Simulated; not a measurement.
Computed with an electronic-structure code, DFT PBE, scalar-relativistic, plane waves, PAW. Settings: cutoff 420 eV, Γ-centred meshes spaced at most about 0.3 Å⁻¹, and about 0.25 Å⁻¹ or finer for metals (2π included), Gaussian smearing. No spin polarisation.

Temperature and zero-point effects are left out.

Question: Which of these relaxed structures of Al₃Bi₂O is the lowest in energy?
A. Space group P-3m1 (No. 164), trigonal, a = 4.340 Å, c = 9.699 Å. Around Al on a site of symmetry 3m lie 1 O at 1.70 Å, 3 Bi at 2.85 Å and 1 Al at 3.15 Å; Al on a site of symmetry -3m has 6 Bi at 3.09 Å and 2 Al at 3.15 Å; Bi has 3 Al at 2.85 Å and 3 Al at 3.09 Å; O is surrounded by 2 Al at 1.70 Å.
B. Space group Amm2 (No. 38), orthorhombic, a = 10.277 Å, b = 3.245 Å, c = 8.591 Å. Al on a site of symmetry m is surrounded by 1 O at 2.02 Å, 1 Al at 2.59 Å and 3 Bi at 2.92–3.07 Å; Al on a site of symmetry mm2 is surrounded by 2 O at 1.89 Å, 2 Al at 2.59 Å, 6 Al at 3.18–3.25 Å, 2 Bi at 3.31 Å and 1 O at 3.32 Å; around Bi lie 3 Al at 2.92–3.07 Å, 2 Bi at 3.25 Å, 1 Al at 3.31 Å, 2 O at 3.68 Å and 1 Bi at 3.74 Å; O has 2 Al at 1.89 Å, 2 Al at 2.02 Å, 2 O at 3.25 Å, 1 Al at 3.32 Å and 4 Bi at 3.68 Å.
C. Space group Pmm2 (No. 25), orthorhombic, a = 3.067 Å, b = 4.849 Å, c = 9.292 Å. Al on its first site has 3 Al at 2.99–3.07 Å, 6 Bi at 3.26–3.29 Å and 2 Al at 3.71 Å; Al on its second site is surrounded by 2 O at 1.88 Å, 3 Al at 2.99–3.07 Å, 4 Bi at 3.21 Å and 2 Al at 3.30 Å; Bi on its first site has 2 Bi at 3.07 Å, 8 Al at 3.21–3.26 Å and 2 O at 3.50 Å; O is surrounded by 3 Al at 1.84–1.88 Å, 2 O at 3.07 Å and 2 Bi at 3.50 Å; 2 more sites not described.
D. Space group Pmm2 (No. 25), orthorhombic, a = 3.221 Å, b = 5.470 Å, c = 7.497 Å. Al on its first site has 3 Al at 2.56–2.69 Å, 2 Al at 3.22 Å and 6 Bi at 3.36–3.37 Å; Al on its second site has 2 O at 1.87 Å, 1 Al at 2.56 Å, 4 Al at 3.22 Å, 4 Bi at 3.48 Å and 2 Bi at 4.05 Å; Bi on its first site has 2 Bi at 3.22 Å, 8 Al at 3.37–3.48 Å, 2 Bi at 3.48 Å and 2 O at 3.62 Å; around O lie 3 Al at 1.85–1.87 Å, 2 O at 3.22 Å, 6 Bi at 3.62–3.78 Å, 2 Al at 3.71 Å and 2 Al at 3.85 Å; 2 more sites not described.

Answer: B. The next of these, A, lies 23 meV/atom higher. Counting Al or Bi atoms around O (for each partner element, those within 1.25 times its shortest distance or 1.15 times the sum of covalent radii, where it is the nearest in units of that sum or under 1.3): B has O 4; A has O 2; D has O 3; C has O 3. All come from invented guesses.

The k mesh leaves some 4 meV/atom of noise in the energy of each metallic cell. These runs have no spin–orbit coupling, which can matter for Bi. Cells relaxed within their symmetry can be saddle points. Some candidate types were left out of the draw beforehand, so a known form may be missing.
